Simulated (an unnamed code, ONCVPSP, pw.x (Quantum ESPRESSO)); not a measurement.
# From atom to crystal: ONCV potential for thorium (Th)

```
Element                 : thorium
Generator               : ONCVPSP 4.0.1.1 (patched build)
Type                    : optimised norm-conserving Vanderbilt (ONCV)
Functional              : PBE
Relativity              : scalar-relativistic
Frozen core             : [Xe] 4f14 5d10
Valence charge          : 12
Reference configuration : 6s2 6p6 6d2 7s2
Partial waves           : 6s+7s: rc 2.44 bohr, ncon 4, nbas 8, qcut 5.4 1/bohr, 2 projectors; 6p: rc 2.44 bohr, ncon 5, nbas 9, qcut 5.2 1/bohr, 2 projectors, debl 3.6 Ha; 6d: rc 2.84 bohr, ncon 4, nbas 9, qcut 3.9 1/bohr, 3 projectors, debl 1.8 Ha; f scattering state at 0.28 Ha: rc 2.18 bohr, ncon 4, nbas 7, qcut 4 1/bohr, 2 projectors, debl 3.4 Ha
Local potential         : polynomial inside 1.88 bohr (lpopt 1, dvloc0 3 Ha)
Core correction         : Teter function, fcfact 2.5, rcfact 1.4
```

In the f channel the program set the typed energies aside and used -0.140, 3.260 Ha.

Atomic tests: cutoffs needed: 11 Ha and 13 Ha (the cutoffs (Ha) at which the residual kinetic energy of the hardest occupied pseudo-wave falls to 1 and 0.1 mHa per electron) The cutoffs count occupied waves only; projector 2 of the f channel, the hardest unoccupied one, needs 53 Ha at the loose tolerance.; ghost test: no bound ghost flagged; GHOST(+) flagged for s at 156.7 eV; largest excitation error: +204 meV (all-electron minus pseudo) for 5f1 6s2 6p6 6d1 7s1, out of 4 test configurations.

Crystal test: fcc Th in pw.x 7.5, no spin, 11³ k-points, Fermi–Dirac smearing 0.01 Ry, cutoffs 50/200 Ry. The reference is all-electron LAPW (unnamed code) with the same functional, mesh and smearing; V0 and B0 come from Birch–Murnaghan fits to the pressures at five volumes. Errors are pseudo minus all-electron; Δ is the rms difference of the E(V) curves that follow from these fits, minima aligned, over ±6 % about the mean V0. Mesh and smearing are coarse, so the numbers serve the comparison and aren't converged zero-temperature values; the lattice is a test structure that the element need not adopt.

All-electron: a0 = 5.052 Å (V0 = 32.24 Å³/atom), B0 = 53.1 GPa.

**Question.** How far does the potential miss the all-electron equation of state?

**Answer.** mean pressure error (GPa): +1.99; a0 (Å): 5.114; a0 error (%): +1.23; B0 error (%): +3.4; Δ (meV/atom): 14.3. This is a poor potential for the solid.

| V (Å³/atom) | P all-electron (GPa) | P pseudo (GPa) |
| --- | --- | --- |
| 31.235 | 1.76 | 4.15 |
| 32.057 | 0.30 | 2.47 |
| 32.879 | -1.02 | 0.95 |
| 33.701 | -2.21 | -0.42 |
| 34.523 | -3.29 | -1.67 |

**Question.** At the middle volume, how do free energy and pressure move when the wave cutoff is lowered (ecutrho kept at four times it)?

**Answer.**

```
cutoff (Ry)  shift of F (meV/atom)  shift of P (GPa)
         22                 +350.5             -4.18
         30                 +175.2             +1.82
         40                  +77.2             -1.03
```

The run at the middle volume (56 k-points, 8 iterations) took about 12 s on one core of a shared host (Intel(R) Xeon(R) Platinum 8375C CPU @ 2.90GHz, 128 threads, 992 GiB, load 51).
